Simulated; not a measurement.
6 guesses for ScSbSe₃ and where they end

Level of theory: DFT PBE, scalar-relativistic, plane waves, PAW. Settings: cutoff 420 eV, Γ-centred meshes spaced at most about 0.3 Å⁻¹, and about 0.25 Å⁻¹ or finer for metals (2π included), Gaussian smearing. Collinear spin in cells that started with moments and kept them past the coarse steps, no spin elsewhere.

Each guess was relaxed in cell and atoms at zero pressure, within the symmetry of its start. All energies are static (0 K, no zero-point motion). Coordination counts Sb or Se atoms around Sc (for each partner element, those within 1.25 times its shortest distance or 1.15 times the sum of covalent radii, where it is the nearest in units of that sum or under 1.3; a plus sign parts groups by distance over the sum of covalent radii; the shortest distance is added where it exceeds 1.18 times the sum of covalent radii).

| guess | made from | start group | V start (Å³/atom) | end group | V end (Å³/atom) | coordination at the end | gap on mesh (eV) | largest moment (μB) | E over the lowest end (meV/atom) |
| --- | --- | --- | --- | --- | --- | --- | --- | --- | --- |
| 1 | random cell | P6/mmm | 30.7 | P6/mmm | 31.5 | Sc 8 | 0 | - | 466 |
| 2 | random cell | P4/mmm | 30.0 | ? | ? | ? | ? | ? | ? |
| 3 | random cell | P-6m2 | 27.2 | P-6m2 | 25.2 | Sc 5+6 | 0 | - | 375 |
| 4 | TmBRh3 type | Pm-3m | 26.0 | Pm-3m (cubic perovskite) | 27.0 | Sc 6 | 0 | - | 205 |
| 5 | random cell | P4mm | 32.3 | P4mm | 27.7 | Sc 5+4 | 0 | - | 0 |
| 6 | Sm3InN type | Pm-3m | 27.2 | Pm-3m (cubic perovskite) | 29.1 | Sc 12 from 3.7 Å | 0 | 0.4 | 604 |

Guess 2 as it starts:

```
Sc Sb Se
1.0
     4.47447    0.00000    0.00000
     0.00000    4.47447    0.00000
     0.00000    0.00000    7.48943
Sc Sb Se
1 1 3
Direct
  0.50000 0.50000 0.00000
  0.00000 0.00000 0.00000
  0.00000 0.00000 0.27778
  0.00000 0.00000 0.72222
  0.50000 0.50000 0.50000
```

Q: Predict the end of this guess and its energy over the lowest end.

A: It ends in space group P4/mmm (No. 123), with a = 4.002 Å, c = 8.271 Å, 26.5 Å³/atom and no gap, without spin. It lies 0.70 eV/atom over the lowest end, above guess 6 and so the highest of the set. Counting Sb or Se atoms around Sc, this end has Sc 4 and the lowest (guess 5) has Sc 5+4. This end holds Se–Se pairs (shortest 2.57 Å); in the lowest (guess 5) the shortest Se–Se distance is 2.86 Å, near bonding range too.

```yaml
crystal:
  lattice:
    - [4.00188, 0.00000, 0.00000]
    - [0.00000, 4.00188, 0.00000]
    - [0.00000, 0.00000, 8.27148]
  atoms:
    - { symbol: Sc, position: [0.50000, 0.50000, 0.00000] }
    - { symbol: Sb, position: [0.00000, 0.00000, 0.00000] }
    - { symbol: Se, position: [0.00000, 0.00000, 0.34473] }
    - { symbol: Se, position: [0.00000, 0.00000, 0.65527] }
    - { symbol: Se, position: [0.50000, 0.50000, 0.50000] }
```

The zero of energy is the elements' standard structures at the same level; no fitted shifts are applied.

Q: Is the lowest end bound against the elements?

A: Yes: its formation energy is −0.55 eV/atom. It lies below the elements, which doesn't yet make it stable against other compounds or structures.

No dispersion correction is applied, so the spacing and binding between layers, chains or molecules are poorly described (P4mm), and this can change margins and order among such cells. Spin–orbit coupling, which can matter for Sb, is left out. The reference form of Se is held partly by dispersion forces, which this level lacks. Another magnetic order may lie lower. Cells relaxed within their symmetry can be saddle points. A lower structure may well exist outside this small set. Some structure types and database cells were kept out of the candidates from the start, so a known form may be missing.

Timing: 6 of the runs behind this (PBE cell relaxation; inputs of 5 atoms) needed 60 s to 8.6 min of wall time each (median 3.5 min), on one thread of Arm Neoverse V1. Launch command: `dft run input.yaml --threads 1 --pin off --max-ram 2560MiB --backend cpu --events-out ev --progress --plain --runs-dir out`. The hosts were shared with other jobs. The program was a development build.
